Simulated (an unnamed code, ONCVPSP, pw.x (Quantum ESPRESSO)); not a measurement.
## What a changed setting does to a pw.x run (fcc Os)

Potential: optimised norm-conserving Vanderbilt (ONCV), ONCVPSP 4.0.1, LDA (Perdew-Wang 92); core [Kr] 4d10 4f14, reference 5s2 5p6 5d6 6s1.75 6p0.25; waves: 5s+6s: rc 1.45 bohr, ncon 4, nbas 8, qcut 8.7 1/bohr, 2 projectors; 5p+6p: rc 2.25 bohr, ncon 4, nbas 8, qcut 8.2 1/bohr, 2 projectors; 5d: rc 2.25 bohr, ncon 4, nbas 9, qcut 8 1/bohr, 2 projectors, debl 3.5 Ha; local part: polynomial inside 1.00 bohr (lpopt 5, dvloc0 1 Ha); core correction: polynomial model core, fcfact 0.65.

The reference run (k-mesh 15³, cutoffs 80/320 Ry, Fermi–Dirac 0.01 Ry, mixing_beta 0.4, conv_thr 1e-9, no spin) gives -5.65 GPa at 13.735 Å³/atom, where all-electron LAPW gives 0.40 GPa. This run, with its own iteration cap, changes k-mesh points per axis to 1, a wrong or extreme entry chosen on purpose.

```
&control
  calculation='scf', prefix='x', pseudo_dir='./', outdir='./tmp', tstress=.true., disk_io='none'
/
&system
  ibrav=0, nat=1, ntyp=1, ecutwfc=80, ecutrho=320, nbnd=16,
  occupations='smearing', smearing='fd', degauss=0.01
/
&electrons
  conv_thr=1e-09, mixing_beta=0.4, electron_maxstep=70
/
ATOMIC_SPECIES
Os 1.0 Os.UPF
CELL_PARAMETERS angstrom
  0.00000000 1.90078453 1.90078453
  1.90078453 0.00000000 1.90078453
  1.90078453 1.90078453 0.00000000
ATOMIC_POSITIONS crystal
Os 0.0000 0.0000 0.0000
K_POINTS automatic
1 1 1 0 0 0
```

```bash
pw.x < Os.scf.in > Os.scf.out
```

Q: How does the run end?

A: It converges in 9 iterations; the free energy moves by -4.97 eV/atom and the pressure by +62.53 GPa. The result is not a property of the crystal.

```
Message from routine setup:
     using ibrav=0 with symmetry is DISCOURAGED, use correct ibrav instead
     lattice parameter (alat)  =       5.0798  a.u.
     unit-cell volume          =      92.6884 (a.u.)^3
     number of electrons       =        16.00
     number of Kohn-Sham states=           16
     kinetic-energy cutoff     =      80.0000  Ry
     charge density cutoff     =     320.0000  Ry
     scf convergence threshold =      1.0E-09
     Exchange-correlation= SLA  PW   NOGX NOGC
     number of k points=     1  Fermi-Dirac smearing, width (Ry)=  0.0100
     iteration #  1     ecut=    80.00 Ry     beta= 0.40
     total energy              =    -235.99662272 Ry
     estimated scf accuracy    <       0.14255690 Ry
     iteration #  2     ecut=    80.00 Ry     beta= 0.40
     total energy              =    -235.98242735 Ry
     estimated scf accuracy    <       0.04689229 Ry
     iteration #  3     ecut=    80.00 Ry     beta= 0.40
     total energy              =    -235.98374352 Ry
     estimated scf accuracy    <       0.00014174 Ry
     [... 3 iterations left out ...]
     iteration #  7     ecut=    80.00 Ry     beta= 0.40
     total energy              =    -235.98380496 Ry
     estimated scf accuracy    <          6.2E-09 Ry
     iteration #  8     ecut=    80.00 Ry     beta= 0.40
     total energy              =    -235.98380496 Ry
     estimated scf accuracy    <          1.5E-09 Ry
     iteration #  9     ecut=    80.00 Ry     beta= 0.40
     the Fermi energy is    25.2331 ev
!    total energy              =    -235.98380496 Ry
     estimated scf accuracy    <          1.1E-10 Ry
     smearing contrib. (-TS)   =      -0.00004585 Ry
     The total energy is F=E-TS. E is the sum of the following terms:
     one-electron contribution =     -21.39719424 Ry
     hartree contribution      =      23.82770264 Ry
     xc contribution           =     -75.03216172 Ry
     ewald contribution        =    -163.38210579 Ry
     convergence has been achieved in   9 iterations
          total   stress  (Ry/bohr**3)                   (kbar)     P=      568.81
     Message from routine punch:
     Nothing written, as per user request (disk_io='none')
```

The run took about 1.9 s on one core of a shared host (Intel(R) Xeon(R) Platinum 8488C, 192 threads, 744 GiB, load 101).

The version of Quantum ESPRESSO was 7.5.
